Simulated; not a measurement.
The calculation used DFT PBE, scalar-relativistic, plane waves, PAW. Settings: cutoff 420 eV, Γ-centred meshes spaced at most about 0.3 Å⁻¹, and about 0.25 Å⁻¹ or finer for metals (2π included), Gaussian smearing. No spin polarisation.

These are static total energies at zero pressure.

Two relaxed structures of BaYb2NbRh3:

A.

```
CELL_PARAMETERS angstrom
5.59295 0.00000 0.00000
0.00000 5.59295 0.00000
0.00000 0.00000 5.42341
ATOMIC_POSITIONS crystal
Ba 0.00000 0.00000 0.00000
Yb 0.00000 0.50000 0.50000
Yb 0.50000 0.00000 0.50000
Nb 0.50000 0.50000 0.00000
Rh 0.00000 0.50000 0.00000
Rh 0.50000 0.00000 0.00000
Rh 0.50000 0.50000 0.50000
```

B.

```
CELL_PARAMETERS angstrom
4.23539 0.00000 0.00000
0.00000 4.23539 0.00000
0.00000 0.00000 9.96224
ATOMIC_POSITIONS crystal
Ba 0.00000 0.00000 0.00972
Yb 0.50000 0.00000 0.38733
Yb 0.00000 0.50000 0.38733
Nb 0.00000 0.00000 0.62854
Rh 0.50000 0.50000 0.59195
Rh 0.50000 0.00000 0.77314
Rh 0.00000 0.50000 0.77314
```

Question: Which form is favoured at zero pressure, and by what margin per atom?

Answer: B is lower, by 35 meV/atom. A has space group P4/mmm (No. 123), 24.2 Å³/atom and no gap on its mesh; B has space group P4mm (No. 99), 25.5 Å³/atom and no gap. Counting all near atoms (those within 1.25 times the shortest distance at each site; a plus sign parts nearer from farther groups; a slash parts the counts of unlike sites), A has Ba 4, Yb 4, Nb 6, Rh 6 and B has Ba 4+1, Yb 8, Nb 4+4, Rh 10/12. The lower one is the more open, so pressure narrows the difference. In A, Ba is surrounded by 4 Rh at 2.80 Å, 8 Yb at 3.90 Å and 4 Nb at 3.95 Å; around Yb lie 4 Rh at 2.71–2.80 Å, 4 Ba at 3.90 Å, 4 Nb at 3.90 Å and 4 Yb at 3.95 Å; Nb has 6 Rh at 2.71–2.80 Å, 8 Yb at 3.90 Å and 4 Ba at 3.95 Å; Rh on a site of symmetry mmm has 2 Yb at 2.71 Å, 2 Ba at 2.80 Å and 2 Nb at 2.80 Å; 1 more site not described. In B, Ba has 4 Rh at 3.17 Å, 1 Nb at 3.80 Å, 4 Ba at 4.24 Å and 4 Yb at 4.32 Å; around Yb lie 2 Rh at 2.94 Å, 4 Yb at 2.99 Å, 2 Nb at 3.20 Å, 1 Rh at 3.84 Å, 4 Yb at 4.24 Å and 2 Ba at 4.32 Å; around Nb lie 4 Rh at 2.56 Å, 4 Rh at 3.02 Å, 4 Yb at 3.20 Å and 1 Ba at 3.80 Å; Rh on a site of symmetry 4mm has 4 Rh at 2.78 Å, 4 Yb at 2.94 Å and 4 Nb at 3.02 Å; 1 more site not described. Both come from invented guesses.

The 4f shell of Yb is treated without a Hubbard U. Cells relaxed within their symmetry can be saddle points.
